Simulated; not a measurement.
**Li started on a K site next to K started on a Nb site in cubic perovskite KNbO3, 40 atoms, charge 0**

Computed with DFT, PBEsol, PAW, plane waves.

Command:

```sh
dft run in.yaml --threads 7 --pin off --max-ram 13300MiB --runs-dir r --events-out ev --progress --plain
```

The input less its lattice and atoms (starting moments on atoms near the defect: 2 μB in all):

```yaml
crystal:
  symmetry: { detect: false }
kpoints:
  mp_grid: { grid: [1, 1, 1], shift: [0.25, 0.25, 0.25] }
hamiltonian:
  xc: pbesol
magnetization:
  spin_polarized: true
scf:
  occupations: { method: fermi_dirac, width: 0.01 }
relax:
  f_tol: 0.03
  max_steps: 80
  escape_saddle: false
  adjacent_minimum: "off"
output:
  forces: true
  eigenvalues: true
  populations: true
```

Start:

```
K Li Nb O
1.0
     7.97296    0.00000    0.00000
     0.00000    7.97296    0.00000
     0.00000    0.00000    7.97296
K Li Nb O
8 1 7 24
Cartesian
  7.9308 7.9554 7.9470
  0.0279 0.0007 3.9968
  7.9703 3.9859 0.0187
  7.9584 4.0097 3.9917
  3.9759 7.9420 0.0362
  3.9842 0.0184 3.9385
  4.0084 3.9872 0.0140
  1.9769 1.9968 2.0060
  3.9856 3.9821 4.0010
  1.9950 1.9864 5.9753
  1.9886 5.9805 1.9815
  2.0076 5.9801 5.9875
  5.9483 2.0439 2.0130
  5.9666 1.9827 5.9506
  5.9925 5.9909 1.9980
  5.9754 5.9649 5.9585
  1.9530 2.0140 7.9509
  2.0038 2.0178 3.9828
  2.0009 6.0040 7.9475
  1.9944 5.9759 3.9638
  5.9288 1.9735 0.0097
  5.9886 1.9918 3.9683
  6.0035 5.9955 0.0165
  5.9581 5.9807 3.9820
  0.0438 1.9581 2.0244
  0.0050 2.0188 6.0044
  7.9672 5.9670 2.0073
  7.9360 5.9730 6.0101
  3.9641 1.9946 2.0089
  3.9747 1.9962 5.9757
  4.0194 5.9809 2.0161
  3.9801 5.9792 5.9271
  2.0097 7.9410 1.9603
  1.9969 0.0280 5.9770
  2.0034 3.9763 1.9852
  1.9732 3.9783 6.0010
  5.9743 0.0059 1.9913
  5.9948 7.9554 6.0116
  5.9581 3.9794 2.0091
  5.9834 3.9484 5.9729
```

Steps:

```
 step  energy less the first (eV)  largest force component (eV/Å)
start                       0.000                           5.600
    1                      -2.487                           2.688
    2                      -2.850                           1.964
    3                      -3.278                           0.408
    4                      -3.405                           0.463
    5                      -3.681                           0.972
    6                      -4.037                           0.962
    7                      -4.369                           0.733
    8                      -4.701                           0.426
    9                      -4.920                           0.492
   10                      -4.997                           0.602
   11                      -5.031                           0.163
   12                      -5.042                           0.184
   13                      -5.055                           0.094
   14                      -5.057                           0.047
   15                      -5.058                           0.051
   16                      -5.059                           0.055
   17                      -5.060                           0.072
   18                      -5.065                           0.127
   19                      -5.073                           0.114
   20                      -5.080                           0.045
   21                      -5.081                           0.065
   22                      -5.081                           0.034
   23                      -5.081                           0.015
```

A structure on the way, about -2.85 eV from the start:

```xyz
40
Lattice="7.9730 0.0000 0.0000 0.0000 7.9730 0.0000 0.0000 0.0000 7.9730" Properties=species:S:1:pos:R:3 pbc="T T T"
K     0.0318    0.0100    7.9592
K     7.9682    0.0053    4.0154
K     7.9568    3.9806    0.0421
K     7.9715    3.9908    3.9672
K     3.9530    7.9316    0.0200
K     4.0054    0.0492    3.9957
K     3.9897    4.0176    0.0107
K     1.9400    2.0012    2.0000
Li    3.7264    3.9297    3.8421
Nb    2.0074    1.9811    5.9709
Nb    1.9984    5.9689    2.0228
Nb    2.0387    5.9712    6.0035
Nb    5.9427    2.0280    2.0144
Nb    5.9782    2.0219    5.9789
Nb    5.9752    5.9874    1.9865
Nb    6.0170    5.9899    5.9680
O     1.9747    1.9833    7.7530
O     2.0465    2.0934    4.1812
O     2.0076    5.9497    7.9438
O     2.0271    5.9583    4.0202
O     5.9788    2.0072    7.9461
O     5.9625    2.0106    4.0257
O     5.9729    5.9592    0.0060
O     5.9840    5.9602    3.9920
O     7.7220    1.9388    1.9879
O     7.9487    2.0053    5.9492
O     7.9531    5.9602    1.9921
O     0.0090    5.9690    5.9740
O     4.1628    2.0359    2.0580
O     4.0255    2.0072    5.9729
O     4.0263    5.9355    2.0314
O     3.9955    5.9690    5.9689
O     1.9830    7.7506    1.9675
O     2.0208    7.9444    5.9562
O     2.0723    4.1829    2.0470
O     2.0242    4.0256    5.9574
O     5.9697    7.9302    2.0076
O     5.9671    7.9705    5.9695
O     5.9704    4.0147    2.0199
O     5.9757    3.9882    5.9665
```

End:

```
K Li Nb O
1.0
     7.97296    0.00000    0.00000
     0.00000    7.97296    0.00000
     0.00000    0.00000    7.97296
K Li Nb O
8 1 7 24
Direct
  0.99417 0.00310 0.00349
  0.98609 0.99352 0.50245
  0.99673 0.49133 0.00440
  0.99497 0.49978 0.49943
  0.49693 0.99664 0.99487
  0.50890 0.99549 0.51145
  0.49643 0.49847 0.98951
  0.23241 0.21167 0.31214
  0.47396 0.49484 0.41084
  0.23863 0.23896 0.77221
  0.24174 0.73219 0.23461
  0.25896 0.74564 0.73371
  0.73366 0.24593 0.24139
  0.74500 0.26214 0.73877
  0.74786 0.74908 0.26228
  0.75864 0.75858 0.76177
  0.24319 0.23641 0.99415
  0.34568 0.35534 0.56429
  0.24297 0.74675 0.99186
  0.24086 0.73185 0.50074
  0.74045 0.24672 0.99228
  0.73416 0.24534 0.50204
  0.74851 0.75130 0.99949
  0.75440 0.75423 0.49913
  0.96048 0.27604 0.25194
  0.99816 0.24613 0.73127
  0.00099 0.76075 0.24753
  0.99603 0.74943 0.74896
  0.50702 0.30664 0.25334
  0.49748 0.24202 0.76062
  0.50507 0.72530 0.25478
  0.49653 0.74934 0.74594
  0.32908 0.94803 0.25717
  0.24404 0.99986 0.72527
  0.27622 0.50211 0.25017
  0.23848 0.49927 0.76586
  0.73166 0.00052 0.24750
  0.74900 0.99744 0.74917
  0.74907 0.51075 0.24957
  0.74979 0.49879 0.74763
```

The calculation finished and met its thresholds.

Time: 3.1 min of wall time on 7 threads of a Neoverse-V2 processor, on a host shared with other runs; peak host memory 1.5 GiB.

Problem. How much energy did the relaxation gain, and which atom moved most?

Solution. 5.08 eV in 23 steps, from a start with small random displacements (the gain also holds any tilting of the ideal host); atom 18 (O) moved 1.22 Å, the median atom 0.14 Å (drift of the whole cell removed).

The moment started at 2 μB and ended at 4.0 μB; no other spin state is shown. The one k point has no symmetry partners, which can distort the end along one axis.
